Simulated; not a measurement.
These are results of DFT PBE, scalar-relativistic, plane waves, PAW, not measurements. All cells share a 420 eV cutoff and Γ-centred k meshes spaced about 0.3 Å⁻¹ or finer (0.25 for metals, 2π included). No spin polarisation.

Temperature and zero-point effects are left out.

Two relaxed structures of KAl₃Pb₂:

A.

```cif
data_structure
_symmetry_space_group_name_H-M 'P2/m'
_symmetry_Int_Tables_number 10
_cell_length_a 5.4753
_cell_length_b 3.8571
_cell_length_c 8.5286
_cell_angle_alpha 90.000
_cell_angle_beta 107.301
_cell_angle_gamma 90.000
_cell_volume 171.97
loop_
_atom_site_label
_atom_site_type_symbol
_atom_site_symmetry_multiplicity
_atom_site_Wyckoff_symbol
_atom_site_fract_x
_atom_site_fract_y
_atom_site_fract_z
_atom_site_occupancy
K1 K 1 g 0.50000 0.00000 0.50000 1
Al1 Al 1 a 0.00000 0.00000 0.00000 1
Al2 Al 2 n 0.34850 0.50000 0.10627 1
Pb1 Pb 2 n 0.09945 0.50000 0.73055 1
```

B.

```cif
data_structure
_symmetry_space_group_name_H-M 'R-3m:H'
_symmetry_Int_Tables_number 166
_cell_length_a 4.7951
_cell_length_b 4.7951
_cell_length_c 27.2465
_cell_angle_alpha 90.000
_cell_angle_beta 90.000
_cell_angle_gamma 120.000
_cell_volume 542.56
loop_
_atom_site_label
_atom_site_type_symbol
_atom_site_symmetry_multiplicity
_atom_site_Wyckoff_symbol
_atom_site_fract_x
_atom_site_fract_y
_atom_site_fract_z
_atom_site_occupancy
K1 K 3 a 0.00000 0.00000 0.00000 1
Al1 Al 6 c 0.33333 0.66667 0.80314 1
Al2 Al 3 b 0.66667 0.33333 0.83333 1
Pb1 Pb 6 c 0.33333 0.66667 0.90725 1
```

Question: Which would you expect to be lower, and how large is the difference?

Answer: B is lower, by 33 meV/atom. A has space group P2/m (No. 10), 28.7 Å³/atom and no gap on its mesh; B has space group R-3m (No. 166), 30.1 Å³/atom and no gap. Counting all near atoms (those within 1.25 times the shortest distance at each site; a plus sign parts nearer from farther groups; a slash parts the counts of unlike sites), A has K 14+2, Al 6/4+4, Pb 5 and B has K 8, Al 10/6+6, Pb 4+3. The lower one is the more open, so pressure narrows the difference. Even the lower one lies +0.07 eV/atom against the reference forms of the elements (uncorrected), so neither is stable at this level. In A, K has 4 Al at 3.75 Å, 8 Pb at 3.81–3.87 Å, 2 K at 3.86 Å and 2 Al at 4.33 Å; around Al on a site of symmetry 2/m lie 4 Al at 2.67 Å, 4 Pb at 3.17 Å, 2 Al at 3.86 Å and 2 K at 4.33 Å; Pb has 5 Al at 2.93–3.17 Å, 3 Pb at 3.76–3.86 Å and 4 K at 3.81–3.87 Å; 1 more site not described. In B, K has 2 Al at 3.72 Å and 6 Pb at 3.75 Å; around Al on a site of symmetry 3m lie 1 Pb at 2.84 Å, 3 Al at 2.89 Å, 3 Pb at 3.01 Å, 3 Al at 3.22 Å and 1 K at 3.72 Å; Pb has 1 Al at 2.84 Å, 3 Al at 3.01 Å, 3 Al at 3.42 Å and 3 K at 3.75 Å; 1 more site not described. Both come from trial cells of a structure search, whose lowest cell (C2/m, 29.0 Å³/atom) lies 12 meV/atom below the lower of the two.

These runs have no spin–orbit coupling, which can matter for Pb. Cells relaxed within their symmetry can be saddle points. Some candidate types were left out of the draw beforehand, so a known form may be missing.

Timing: 3 of the runs behind this (PBE cell relaxation; inputs of 6 atoms) took 41 s to 6.1 min of wall time each, on 1 to 4 threads of Arm Neoverse V1. Launch command of the longest: `dft run input.yaml --threads 1 --pin off --max-ram 2560MiB --backend cpu --events-out ev --progress --plain --runs-dir out`. The hosts were shared with other jobs. The program was a development build.
